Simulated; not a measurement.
## Band gap from HSE06 to PBE

Kohn-Sham gap and band edges on the k mesh of a periodic cell at fixed atoms; k points in fractions of the reciprocal cell vectors; the gap counts as zero where a band crosses the Fermi level or it is under half the smearing width; plane waves with PAW datasets, Gamma-centred k mesh. The results are calculated, by an electronic-structure code.

Settings of every row: dispersion none; spin none; wave cutoff 420 eV; occupations gaussian; smearing width 0.02 eV.

Limits: no spin-orbit coupling, which shifts gaps with heavier elements (TeF4, CdF2, BiF3); cells from prototypes or lists of computed structures, which needn't be the stable phases (all rows).

Limits of some rows: stress loosely converged; coarse k mesh (TeF4, LiCl); odd k mesh can miss points on the zone edge (LiCl).

Each row is one system, at the same atoms, with functional HSE06 and with PBE. The rows are a selection: systems with far-off first values are left out. The two levels ran on different k meshes, so the shift holds some error of sampling there.

| row | formula | space group | atoms in the cell | V (Å³/atom) | k mesh, HSE06 | k mesh, PBE | HSE06 (eV) | PBE (eV) |
| --- | --- | --- | --- | --- | --- | --- | --- | --- |
| 1 | AgCl | F-43m (216) | 2 | 27.81 | 6x6x6 | 8x8x8 | 2.764 | 1.295 |
| 2 | TeF4 | I-43m (217) | 5 | 17.23 | 4x4x4 | 6x6x6 | 3.642 | 2.675 |
| 3 | CdF2 | Fm-3m (225) | 3 | 13.72 | 6x6x6 | 8x8x8 | 5.019 | 2.915 |
| 4 | LiH | F-43m (216) | 2 | 9.86 | 8x8x8 | 10x10x10 | 5.248 | 4.235 |
| 5 | BiF3 | P6/mmm (191) | 4 | 17.78 | 6x6x4 | 6x6x6 | 5.515 | 4.218 |
| 6 | BeH2 | I-42d (122) | 6 | 8.26 | 6x6x6 | 8x8x8 | 5.967 | 4.752 |
| 7 | NaCl | I-4m2 (119) | 2 | 30.58 | 6x6x6 | 8x8x8 | 6.141 | ? |
| 8 | CaCl2 | Cmc2_1 (36) | 6 | 27.87 | 4x4x4 | 6x6x4 | 6.253 | 4.955 |
| 9 | LiCl | P3_221 (154) | 6 | 20.48 | 3x3x6 | 6x6x6 | 7.141 | 5.812 |
| 10 | LiF | F-43m (216) | 2 | 10.39 | 8x8x8 | 10x10x10 | 9.807 | 7.652 |

Question: what band gap should NaCl (row 7) have with PBE?

Worked estimate. Take the shift, the second value less the first: -1.469, -0.967, -2.104, -1.013, -1.297, -1.215, -1.298, -1.329, -2.155 eV in the shown rows, -1.4274 eV in the mean. Its slope on the first value, -0.1, is under 2.5 standard errors, so the mean serves, with a standard deviation of 0.427 eV. The shift is -1.427 eV, which gives 6.141 − 1.427 = 4.714 eV.

The calculation gave 4.843 eV, a shift of -1.298. The estimate is 0.129 eV too low, within two standard deviations; taking the first value unchanged would miss by 1.298 eV.

Wall times with 2 to 6 atoms in the input: PBE single point (10 runs), 9 s to 1.8 min each; HSE06 single point (10 runs), 68 s to 18 min each. They ran on 1 to 4 threads of various Arm Neoverse and Intel Xeon processors. Launch command of the longest: `dft run input.yaml --threads 1 --pin off --max-ram 2560MiB --backend cpu --events-out ev --progress --plain --runs-dir out`. Each time covers all that its run computed. The hosts were shared, so the times are rough. The program was a development build.
